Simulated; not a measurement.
## Polymorphs of Ge2N

Level of theory: DFT PBE, scalar-relativistic, plane waves, PAW. All cells share a 420 eV cutoff and Γ-centred k meshes spaced at most about 0.3 Å⁻¹ (about 0.25 or finer for metals, 2π included). No spin polarisation.

The zero of energy is the elements' standard structures at the same level (N₂ as a molecule); no fitted shifts are applied.

These are static total energies at zero pressure. The comparison covers the computed candidates alone. Weakly bound directions are ill-defined at this level, which has no dispersion term (R3m), and this can change margins and order among such cells. In R3m, I4/mmm, P6/mmm an odd number of electrons in the primitive cell allows no gap without spin; a larger cell or a magnetic state could open one.

Invented guesses were relaxed alike, and ends that match in structure were merged. ΔE counts from the first row. Coordination counts N atoms around Ge (those within 1.25 times the shortest such distance or 1.15 times the sum of covalent radii; a plus sign parts nearer from farther groups; the shortest distance is added where it is long for a bond; a slash parts the counts of unlike sites). The ends were matched against large subsets of the Crystallography Open Database and the Materials Project, so a missing match doesn't prove that a structure is unreported.

```json
{"#": "1", "reached from": "3R molybdenite type (R3m)", "type and space group": "R3m (No. 160)", "atoms": "3", "Å³/atom": "16.3", "coordination": "Ge 3/3+3 from 3.4 Å", "ΔE (meV/atom)": "0", "gap on mesh (eV)": "0.00", "in databases": "no match"}
{"#": "2", "reached from": "anti-anatase type (I4_1/amd)", "type and space group": "I4_1/amd (No. 141)", "atoms": "6", "Å³/atom": "14.3", "coordination": "Ge 1+2", "ΔE (meV/atom)": "185", "gap on mesh (eV)": "0.00", "in databases": "no match"}
{"#": "3", "reached from": "4-, 6-connected net, elements by coordination, changed on relaxing", "type and space group": "I4/mmm (No. 139)", "atoms": "3", "Å³/atom": "16.0", "coordination": "Ge 2", "ΔE (meV/atom)": "513", "gap on mesh (eV)": "0.00", "in databases": "no match"}
{"#": "4", "reached from": "AlB2 type (P6/mmm)", "type and space group": "P6/mmm (No. 191)", "atoms": "3", "Å³/atom": "15.1", "coordination": "Ge 6 from 2.9 Å", "ΔE (meV/atom)": "1164", "gap on mesh (eV)": "0.00", "in databases": "no match"}
```

The lowest: Space group R3m (No. 160), trigonal, a = 3.002 Å, c = 18.773 Å. Ge on its first site is surrounded by 3 N at 1.91 Å, 9 Ge at 3.00–3.08 Å, 3 N at 3.56 Å and 1 Ge at 3.71 Å; Ge on its second site has 9 Ge at 3.00–3.08 Å, 3 N at 3.39 Å, 1 Ge at 3.71 Å and 3 N at 3.76 Å; N is surrounded by 3 Ge at 1.91 Å, 6 N at 3.00 Å, 3 Ge at 3.39 Å, 3 Ge at 3.56 Å and 3 Ge at 3.76 Å. Its energy over the elements is +0.43 eV/atom. It can't be a ground state, since the elements alone are lower. An observed structure of this formula, if there is one, may be missing.

```xyz
3
Lattice="1.5009 0.8666 6.2578 -1.5009 0.8666 6.2578 0.0000 -1.7331 6.2578" Properties=species:S:1:pos:R:3 pbc="T T T"
Ge    0.0000    0.0000    4.7578
Ge    0.0000    0.0000    8.4676
N     0.0000    0.0000   18.0642
```

The second: Space group I4_1/amd (No. 141), tetragonal, a = 4.792 Å, c = 7.494 Å. Ge is surrounded by 1 N at 2.05 Å and 2 N at 2.40 Å; around N lie 2 Ge at 2.05 Å and 4 Ge at 2.40 Å. Counting N atoms around Ge, the first has Ge 3/3+3 from 3.4 Å and the second has Ge 1+2. Cells relaxed within their symmetry can be saddle points.

```cif
data_structure
_symmetry_space_group_name_H-M 'I4_1/amd:1'
_symmetry_Int_Tables_number 141
_cell_length_a 4.7915
_cell_length_b 4.7915
_cell_length_c 7.4945
_cell_angle_alpha 90.000
_cell_angle_beta 90.000
_cell_angle_gamma 90.000
_cell_volume 172.06
loop_
_atom_site_label
_atom_site_type_symbol
_atom_site_symmetry_multiplicity
_atom_site_Wyckoff_symbol
_atom_site_fract_x
_atom_site_fract_y
_atom_site_fract_z
_atom_site_occupancy
Ge1 Ge 8 e 0.00000 0.00000 0.27386 1
N1 N 4 a 0.00000 0.00000 0.00000 1
```

Some types were kept out of the candidates beforehand, so the set may lack a known form.
